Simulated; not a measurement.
Theory: DFT PBE, scalar-relativistic, plane waves, PAW. All cells share a 420 eV cutoff and Γ-centred k meshes spaced at most about 0.3 Å⁻¹ (about 0.25 or finer for metals, 2π included). No spin polarisation.

These are static total energies at zero pressure.

Question: Which of these relaxed structures of CsSi₄Sb₂ is the lowest in energy?
A.

```xyz
7
Lattice="4.6357 0.0000 0.0000 -0.2030 5.5701 0.0000 -0.3555 -2.4508 7.6891" Properties=species:S:1:pos:R:3 pbc="T T T"
Cs    0.0000    0.0000    0.0000
Si    2.1464    0.3205    2.9973
Si   -0.1485   -0.0254    3.8246
Si    1.9308    2.7988    4.6918
Si    4.2256    3.1448    3.8645
Sb    2.2911    2.8746    2.0317
Sb    1.7861    0.2447    5.6574
```

B.

```xyz
7
Lattice="-2.7989 2.7989 5.9774 2.7989 -2.7989 5.9774 2.7989 2.7989 -5.9774" Properties=species:S:1:pos:R:3 pbc="T T T"
Cs    0.0000    0.0000    0.0000
Si    3.1243    1.5911   -2.5263
Si    1.2078    0.3254    8.5037
Si    1.5911    2.4735    2.5263
Si   -0.3254    1.2078    3.4511
Sb    2.7989    0.0000    2.9887
Sb    0.0000    0.0000    5.9774
```

C.

```xyz
7
Lattice="-3.6357 3.6357 3.8304 3.6357 -3.6357 3.8304 3.6357 3.6357 -3.8304" Properties=species:S:1:pos:R:3 pbc="T T T"
Cs    0.0000    0.0000    0.0000
Si    0.0000    1.6715    3.8304
Si    1.6715    0.0000    3.8304
Si    1.9642    3.6357    0.0000
Si    3.6357    1.9642    0.0000
Sb    3.6357    0.0000    1.9152
Sb    0.0000    3.6357    1.9152
```

Answer: C. The next of these, A, lies 27 meV/atom higher. Forms: C I4/mmm; A P-1; B I-4. Counting Cs or Si atoms around Sb (for each partner element, those within 1.25 times its shortest distance or 1.15 times the sum of covalent radii, where it is the nearest in units of that sum or under 1.3; a plus sign parts groups by distance over the sum of covalent radii; a slash parts the counts of unlike sites): C has Sb 8; A has Sb 7+2; B has Sb 8/8+4. C holds Si–Si units of three or more atoms (shortest 2.36 Å); A holds Si–Si chains (shortest 2.40 Å); B holds Si–Si nets (shortest 2.48 Å). Origin: A, invented, then shaken at random and relaxed again; B and C, invented. The lowest form computed isn't among them: it has space group C2/m (No. 12), 28.5 Å³/atom and lies 12 meV/atom below the best shown. Even the lowest of the cells shown lies +0.16 eV/atom against the elements.

The k mesh leaves some 4 meV/atom of noise in the energy of each metallic cell. These runs have no spin–orbit coupling, which can matter for Sb. Cells relaxed within their symmetry can be saddle points. Some types were kept out of the candidates beforehand, so the set may lack a known form.
